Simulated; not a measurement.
ScAl3N4: a bulk modulus from differences

The structure comes from a proposed guess, relaxed at this level; another structure or a mixture of phases may lie lower.

Level of theory: DFT PBE, scalar-relativistic, plane waves, PAW. Cutoff 420 eV, Γ-centred 4×4×6 mesh (16-atom cell), Gaussian smearing of 0.02 eV, no spin polarisation.

Space group Pmn2_1 (No. 31). a = 6.483 Å, b = 5.610 Å, c = 5.065 Å, α = 90.00°, β = 90.00°, γ = 90.00°
```csv
atom,site,symmetry,x,y,z
Sc,2a,m..,0.0000,0.8366,0.9908
Al,2a,m..,0.0000,0.1788,0.5049
Al,4b,1,0.2503,0.3378,0.0045
N,2a,m..,0.0000,0.1956,0.8813
N,2a,m..,0.0000,0.8414,0.4186
N,4b,1,0.2341,0.3440,0.3802
```

The cell was set to several volumes, with shape and atoms relaxed at each where symmetry leaves them free. Pressure is positive in compression, and energies count from the lowest row.

| row | V (Å³/atom) | P (GPa) | ΔE (meV/atom) | gap on mesh (eV) |
| --- | --- | --- | --- | --- |
| 1 | 10.131 | 27.53 | 109.3 | 3.44 |
| 2 | 10.476 | ? | ? | ? |
| 3 | 10.822 | 12.12 | 24.9 | 3.72 |
| 4 | 11.167 | 5.64 | 6.0 | 3.74 |
| 5 | 11.513 | 0.00 | 0.0 | 3.68 |
| 6 | 11.858 | -4.89 | 5.4 | 3.55 |
| 7 | 12.203 | -9.13 | 20.6 | 3.41 |
| 8 | 12.664 | -13.89 | 53.9 | 3.20 |

Task: Find B = −V·ΔP/ΔV from rows 4 and 6 and from rows 1 and 3, and from the two its slope B′ and its value B0 at zero pressure.

Result: Rows 4 and 6 give −(11.167 + 11.858)/2 × (-4.89 − (5.64))/(11.858 − 11.167) = 175.4 GPa at a mean pressure of 0.38 GPa. Rows 1 and 3 give −(10.131 + 10.822)/2 × (12.12 − (27.53))/(10.822 − 10.131) = 233.6 GPa at a mean pressure of 19.82 GPa. So B′ = (233.6 − 175.4)/(19.82 − (0.38)) = 2.99 and B0 = 175.4 − 2.99 × (0.38) = 174.3 GPa. A third-order Birch–Murnaghan fit to all the energies gives B0 = 174.1 GPa and B′ = 3.5.

Task: Estimate the pressure and energy of row 2.

Result: From row 5, V0 = 11.513 × (1 + (0.00)/174.3) = 11.513 Å³/atom. Murnaghan's form P = (B0/B′)·[(V0/V)^B′ − 1] gives (174.3/2.99) × [(11.513/10.476)^2.99 − 1] = 19.01 GPa; the computed pressure is 19.48 GPa, so the estimate is off by -0.47 GPa. The work of compression from row 3, with the mean of the two pressures, gives ΔE = 24.9 + (19.01 + 12.12)/2 × (10.822 − 10.476)/160.2 × 1000 = 58.5 meV/atom (1 eV/Å³ = 160.2 GPa); the computed value is 58.8 meV/atom.

Task: Fit the gap against pressure through the other rows and estimate it at the computed pressure of row 2.

Result: Over the 7 rows the mean pressure is 2.4829 GPa and the mean gap is 3.534 eV. The sums of products of deviations are S_xx = 1194 and S_xy = 6.517, so the slope is 6.517/1194 = 0.005458 (r = 0.39, rms misfit 0.17 eV). At 19.48 GPa the line gives 3.534 + (0.005458) × (19.48 − 2.4829) = 3.63 eV. The computed value is 3.65 eV, so the line is off by -0.02 eV, less than the largest miss among the fitted rows (0.24 eV). The rows follow a line poorly: the gap bends, or the lowest transition changes along the series.

Kohn–Sham gaps at this level usually fall short of measured ones. All volumes keep the k mesh of the relaxed cell. A later test with randomly moved atoms came back to the same energy, though modes that don't fit the test's cell weren't probed.

The equation of state describes a fairly stiff nitride, its resistance to compression carried by short, polar Al–N bonds. Sc–N contacts, longer and more ionic, probably make it softer than wurtzite AlN. The low B′ from differences is an average over a wide pressure range, and since B′ normally falls on compression, it sits below the fitted 3.5 and explains most of the underestimated pressure in row 2.

The gap rises from 3.20 eV in the most expanded cell to 3.74 eV in row 4, then falls to 3.44 eV. Stronger bonding–antibonding splitting accounts for the rise; the fall suggests band broadening or a conduction edge with more Sc 3d character taking over. The line's close hit at row 2 is therefore fortuitous: its slope is positive where the computed gap is already falling. Nor does the smooth compression curve rule out a transition to a denser, rocksalt-like phase, as AlN undergoes under pressure.

Wall-clock times with 16 atoms in the input, where recorded: PBE cell relaxation (2 runs), 25 to 71 s each; PBE fixed-volume relaxation (7 runs), 84 s to 1.7 min each. They ran on one thread of Intel Xeon 6975P-C (Granite Rapids). Launch command: `dft run input.yaml --threads 1 --pin off --max-ram 2560MiB --backend cpu --events-out ev --progress --plain --runs-dir out`. Each time covers all that its run computed. The hosts were shared with other jobs. The program was a development build.
